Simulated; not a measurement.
Method: DFT PBE, scalar-relativistic, plane waves, PAW. All cells share a 420 eV cutoff and Γ-centred k meshes spaced at most about 0.3 Å⁻¹ (about 0.25 or finer for metals, 2π included). Collinear spin in cells that started with moments and kept them past the coarse steps, no spin elsewhere.

These are static total energies at zero pressure. All come from trial cells, and lower structures may exist.

Question: Order these relaxed structures of ZrCl2 by energy, lowest first, with the energy over the lowest of them.
A.

```
CELL_PARAMETERS angstrom
4.56808 0.00000 0.00000
0.00000 4.56808 0.00000
0.00000 0.00000 3.17059
ATOMIC_POSITIONS crystal
Zr 0.00000 0.00000 0.00000
Cl 0.50000 0.00000 0.50000
Cl 0.00000 0.50000 0.50000
```

B.

```
CELL_PARAMETERS angstrom
4.99151 0.00000 0.00000
0.00000 4.99151 0.00000
0.00000 0.00000 3.30729
ATOMIC_POSITIONS crystal
Zr 0.00000 0.00000 0.00000
Cl 0.50000 0.00000 0.00000
Cl 0.00000 0.50000 0.00000
```

Answer: B (0 meV/atom), A (139 meV/atom). Forms: B P4/mmm, no spin; A P4/mmm, moments up to 0.6 μB. Counting Cl atoms around Zr (those within 1.25 times the shortest such distance or 1.15 times the sum of covalent radii): B has Zr 4; A has Zr 8.

The magnetic state reached may not be the lowest. Cells relaxed within their symmetry can be saddle points. The part of the Crystallography Open Database at hand lists ZrCl2 in space group No. 160, which no cell shown has. Some types were kept out of the candidates beforehand, so the set may lack a known form.

Cost: of two of the runs behind this (PBE cell relaxation; inputs of 3 atoms), the shorter took 57 s of wall time and the longer 2 min, on one thread of Arm Neoverse V2. Launch command: `dft run input.yaml --threads 1 --pin off --max-ram 2048MiB --backend cpu --events-out ev --progress --plain --runs-dir out`. The hosts were shared, so the times are rough. The program was a development build.
